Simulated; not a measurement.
# PbO-type YSe

Level of theory: DFT, PBE, scalar-relativistic, no spin polarisation; plane waves to 420 eV with PAW datasets, Γ-centred 8×8×6 mesh, 0.05 eV Gaussian smearing; PAW files: the program's generated set soft_2.

```yaml
crystal:
  lattice:
    - [5.56158, 0.00000, 0.00000]
    - [0.00000, 5.56158, 0.00000]
    - [0.00000, 0.00000, 3.93751]
  atoms:
    - { symbol: Y, position: [0.50000, 0.00000, 0.10824] }
    - { symbol: Y, position: [0.00000, 0.50000, 0.89176] }
    - { symbol: Se, position: [0.00000, 0.00000, 0.00000] }
    - { symbol: Se, position: [0.50000, 0.50000, 0.00000] }
```

The start was a prototype's sites filled with these elements. The Crystallography Open Database lists the compound in space group Fm-3m (rock salt), so this is a trial structure.

The geometry was relaxed with PBE and stays fixed; the gap of the first row includes a band path, the others are on their meshes. A negative pressure means that the level wants a smaller cell.

| level | k-mesh | gap (eV) | P (GPa) | rough cost (core-min) |
| --- | --- | --- | --- | --- |
| PBE | 8×8×6 | metal | 0.0 | – |
| PBE with spin–orbit coupling | 8×8×6 | metal | 0.0 | 1.9 |
| LDA | 8×8×6 | metal | -3.9 | 0.22 |
| r²SCAN | 8×8×6, 500 eV | metal | -0.1 | 0.7 |

(1) What do the gap and the pressure become under PBEsol (8×8×6)?

Answer:

(1) Gap zero (metallic), pressure -2.4 GPa; cost of the order of 13 core-seconds.

**Why the levels differ.**

The pressures rise from LDA over PBEsol to PBE. The gradient terms favour an uneven density and so weaken the binding; PBEsol's are smaller than PBE's, and LDA has none.

Pressures are a third of the stress tensor's trace; costs are rough, on shared cores (Arm Neoverse V2).
